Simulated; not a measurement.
## Strain and the gap of KLiCl2 (ordering on rocksalt)

KLiCl2, ordered on the rocksalt lattice (R-3m) with 4 atoms a cell, relaxed with r2SCAN. It is trigonal, R-3m (No. 166); a = 3.978 Å, c = 20.454 Å in the conventional setting, 23.36 Å³ an atom. Li is surrounded by 6 Cl at 2.69 Å; K is surrounded by 6 Cl at 3.06 Å; Cl is surrounded by 3 Li at 2.69 Å and 3 K at 3.06 Å.

The axes x, y and z are those of this cell:
```
CELL_PARAMETERS angstrom
1.98890 1.14829 6.81797
-1.98890 1.14829 6.81797
0.00000 -2.29658 6.81797
ATOMIC_POSITIONS crystal
Li 0.00000 0.00000 0.00000
K 0.50000 0.50000 0.50000
Cl 0.26525 0.26525 0.26525
Cl 0.73475 0.73475 0.73475
```

Unstrained: The PBE gap is direct at Γ: 5.316 eV. r2SCAN gives a direct gap of 5.990 eV at Γ. With HSE06 the gap is 6.644 eV and direct, at Γ. Meshes: PBE 8×8×8, r2SCAN 8×8×8, HSE06 6×6×6. Strains are changes of length per length, and xy shears are angles. After each strain the atoms were relaxed again with r2SCAN within the symmetry that the strain leaves, so tilts or polar shifts that break it weren't tested; points keep the names that they have in the unstrained zone. No spin polarisation. The prototype was imposed, so other structures may be more stable.

Changes of the least gap in eV (an overlap counts as a negative gap):
```json
{"strain": "biaxial -4.17 % in x and y, z held", "volume change (%)": "-8.2", "space group": "R-3m", "PBE": "+0.163", "r2SCAN": "+0.145", "HSE06": "+0.176", "energy rise, r2SCAN (meV/atom)": "14.7"}
{"strain": "xy shear, engineering strain (angle) +0.52 %", "volume change (%)": "0.0", "space group": "P-1", "PBE": "-0.001", "r2SCAN": "-0.001", "HSE06": "–", "energy rise, r2SCAN (meV/atom)": "0.0"}
```

Biaxial -4.17 % in x and y, z held. HSE06: the gap goes from 6.644 to 6.820 eV (+0.176 eV). Stress change with r2SCAN, compression positive: xx +2.65, yy +2.65, zz +1.81 GPa.

Xy shear, engineering strain (angle) +0.52 %. r2SCAN: the gap goes from 5.990 to 5.989 eV (-0.001 eV). Stress change with r2SCAN, compression positive: xx 0.00, yy 0.00, zz 0.00, xy -0.04 GPa.

Wall times with 4 atoms in the input: PBE single point (2 runs), 2 to 8.3 s each on 4 threads; PBE band structure, 8.1 s on 2 threads; r2SCAN single point (3 runs), 5.5 to 22 s each on 2 to 4 threads; PBE relaxation, 45 s on 2 threads; r2SCAN relaxation, 51 s on 2 threads; HSE06 single point (2 runs), 1.8 to 6.7 min each on 2 to 4 threads. They ran on Arm Neoverse N1 (where recorded). Launch command of the longest: `dft run input.yaml --threads 2 --pin off --max-ram 2211MiB --backend cpu --events-out ev --progress --plain --runs-dir out`. The times give a sense of scale, and aren't a controlled comparison. Some hosts were shared with other jobs. The program was a development build.
